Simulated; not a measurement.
ZrO2 in the fluorite structure: a one-shot G0W0 calculation (G0W0@HSE06 with 180 empty bands, a screening cutoff of 180 eV and a 6×6×6 mesh). Cell and atoms come from a relaxation with r2SCAN.

The input:
```yaml
crystal:
  lattice:
    - [0.0, 2.5447135857, 2.5447135857]
    - [2.5447135857, 0.0, 2.5447135857]
    - [2.5447135857, 2.5447135857, 0.0]
  atoms:
    - { symbol: Zr, position: [0.0, 0.0, 0.0] }
    - { symbol: O, position: [0.25, 0.25, 0.25] }
    - { symbol: O, position: [0.75, 0.75, 0.75] }
kpoints:
  mp_grid: { grid: [6, 6, 6] }
hamiltonian:
  xc: hse06
scf:
  occupations: { method: fixed }
gw:
  n_empty_bands: 180
  ecut_chi: 180
  qp_bands: [v2, c2]
  qp_kpoints: band_edges
  screening: { model: contour_deformation }
```

Wall time 51 s on 1 × NVIDIA H100 80GB HBM3 with 2 threads of AMD EPYC 7R13 Processor (Zen 3), on a shared host, load about 3.3 per core; peak host memory 1.7 GiB.

Main lines of the log:
```
Functional definition: HSE06
  parameter a = 0.25
  parameter omega = 0.11/bohr
  exchange = pbe_x - a*pbe_x_sr(omega) + a*exact_x_sr(omega)
  correlation = pbe_c
Crystal: 3 atoms, lattice volume = 32.957 Å³
Basis set: ecut = 420 eV, 645 PW (Γ)
Bands: 16, of which v1, the nominal top of the filled ones, is band 12 counted from 1 (11 counted from 0)
Symmetry: 48 space group operations
Space group: Fm-3m (ITA 225)
k-points: 16 of 216
[warm-up without exact exchange]
SCF 1 stopped early in 3 iterations: F = -5323.815486 eV  dr2 = 5.80e-5
[exact exchange on]
Exchange kernel: α = 0.2500, screened, ω = 0.2079 Å⁻¹, Wigner–Seitz truncation, v(0) = 1045.7138 eV·Å³, q-mesh 6×6×6
SCF 2 stopped early in 7 iterations: F = -5326.009153 eV  dr2 = 5.08e-6
hybrid outer 1: dexx = +1.528e-2 eV, tail = 2.23e-5 eV
SCF 3 converged in 4 iterations: F = -5326.009090 eV  dr2 = 2.18e-9
hybrid outer 2: dexx = +9.129e-7 eV, tail = 8.80e-9 eV, Δε = 1.29e-3 eV
Free energy (F): -5326.009091 eV
Fermi energy:    11.157680 eV
--- Band table (eV; the first three rows and the last of 16) ---
  k-point 0: bands = […, 5.5028, 5.5028, 5.5028, 10.5685, 10.5685, 10.5685, 16.1376, 16.1376]
  k-point 1: bands = […, 5.7841, 5.7841, 6.2718, 9.9309, 10.1292, 10.1292, 16.5830, 16.5830]
  k-point 2: bands = […, 6.3599, 6.3599, 7.7425, 8.8955, 9.5224, 9.5224, 16.9332, 16.9332]
  k-point 15: bands = […, 5.4080, 6.8432, 8.1229, 9.0433, 9.6613, 10.9968, 16.9956, 17.6036]
--- G₀W₀: contour deformation, 6 samples at zero and on the imaginary axis and 2 off it, 216 q-points, 180 empty bands' worth ---
    ik  band        ε_KS         Σx   Σc(E_QP)       V_xc       Z   E_QP_lin       E_QP  E_QP is
     0    11     10.5685   -26.1664     3.9878   -22.1739  0.7900    10.5638    10.5638  root
     0    12     10.5685   -26.1664     3.9878   -22.1739  0.7900    10.5638    10.5638  root
     0    13     16.1376   -10.0542    -5.2367   -15.7662  0.8300    16.6147    16.6130  root
     0    14     16.1376   -10.0542    -5.2367   -15.7662  0.8300    16.6147    16.6130  root
     1    11     10.1292   -25.5186     3.8887   -21.5966  0.7899    10.0959    10.0959  root
     1    12     10.1292   -25.5186     3.8887   -21.5966  0.7899    10.0959    10.0959  root
     1    13     16.5830   -10.8544    -5.1717   -16.5373  0.8237    17.0963    17.0942  root
     1    14     16.5830   -10.8544    -5.1717   -16.5373  0.8237    17.0963    17.0942  root
     2    11      9.5224   -25.4515     4.0069   -21.3924  0.7865     9.4701     9.4702  root
     2    12      9.5224   -25.4515     4.0069   -21.3924  0.7865     9.4701     9.4702  root
     2    13     16.9332   -11.0013    -5.2833   -16.8093  0.8204    17.4602    17.4579  root
     2    14     16.9332   -11.0013    -5.2833   -16.8093  0.8204    17.4602    17.4579  root
     3    11      9.3468   -25.9596     4.1895   -21.7252  0.7836     9.3019     9.3019  root
     3    12      9.3468   -25.9596     4.1895   -21.7252  0.7836     9.3019     9.3019  root
     3    13     16.8198   -10.5051    -5.3882   -16.4023  0.8237    17.3308    17.3287  root
     3    14     16.8198   -10.5051    -5.3882   -16.4023  0.8237    17.3308    17.3287  root
     4    11     10.6072   -26.3822     4.0039   -22.3874  0.7896    10.6163    10.6163  root
     4    12     10.6072   -26.3822     4.0039   -22.3874  0.7896    10.6163    10.6163  root
     4    13     16.4676   -10.1045    -5.3715   -15.9606  0.8266    16.9541    16.9522  root
     4    14     16.7999   -11.2722    -5.0941   -16.8900  0.8209    17.3258    17.3236  root
     6    11      9.3970   -25.8809     4.1369   -21.7095  0.7839     9.3625     9.3625  root
     6    12      9.7742   -25.9622     4.0489   -21.8974  0.7861     9.7583     9.7583  root
     6    13     16.9307   -11.0344    -5.0768   -16.6195  0.8219    17.4411    17.4390  root
     6    14     17.0593   -10.5628    -5.4854   -16.5610  0.8205    17.5743    17.5720  root
     7    11      8.8842   -25.3465     4.1533   -21.1304  0.7819     8.8215     8.8215  root
     7    12     10.2645   -26.3495     4.0255   -22.3330  0.7880    10.2735    10.2735  root
     7    13     16.6479   -10.4202    -5.1798   -16.0888  0.8269    17.1386    17.1367  root
     7    14     17.3619   -11.3956    -5.3275   -17.2625  0.8146    17.9038    17.9013  root
     8    11      9.1484   -24.5937     3.8705   -20.6389  0.7868     9.0640     9.0641  root
     8    12     10.6357   -26.5220     4.0081   -22.5328  0.7895    10.6546    10.6546  root
     8    13     16.6260   -10.4549    -5.2916   -16.2440  0.8249    17.1254    17.1234  root
     8    14     17.2014   -11.7490    -5.1449   -17.4439  0.8151    17.7540    17.7514  root
     9    11     10.2403   -26.2673     3.9973   -22.2827  0.7879    10.2530    10.2530  root
     9    12     10.2403   -26.2673     3.9973   -22.2827  0.7879    10.2530    10.2530  root
     9    13     16.8565   -11.1158    -4.9170   -16.5219  0.8217    17.3475    17.3457  root
     9    14     17.2291   -10.3091    -5.6956   -16.5087  0.8174    17.7355    17.7332  root
  […]
```

The rows of the band table are 0: (0, 0, 0) = Γ, 1: (0, 0, 1/6), 2: (0, 0, 1/3), 15: (1/6, -1/2, -1/3).

The points are ik 0 = (0, 0, 0) (Γ), ik 1 = (0, 0, 1/6), ik 2 = (0, 0, 1/3), ik 3 = (0, 0, -1/2), ik 4 = (0, 1/6, 1/6), ik 6 = (0, 1/6, -1/2), ik 7 = (0, 1/6, -1/3), ik 8 = (0, 1/6, -1/6), ik 9 = (0, 1/3, 1/3), ik 10 = (0, 1/3, -1/2), ik 11 = (0, 1/3, -1/3), ik 12 = (0, -1/2, -1/2); band 12 is the last filled one.

Over the mesh points the HSE06 gap of 4.98 eV becomes a quasiparticle gap of 5.40 eV (k = (0, -1/2, -1/2) to Γ), a change of +0.42 eV. Renormalisation factors Z lie between 0.78 and 0.83. No extrapolation in bands, cutoff or mesh was made for G0W0.

Calculated for a static, non-magnetic cell.
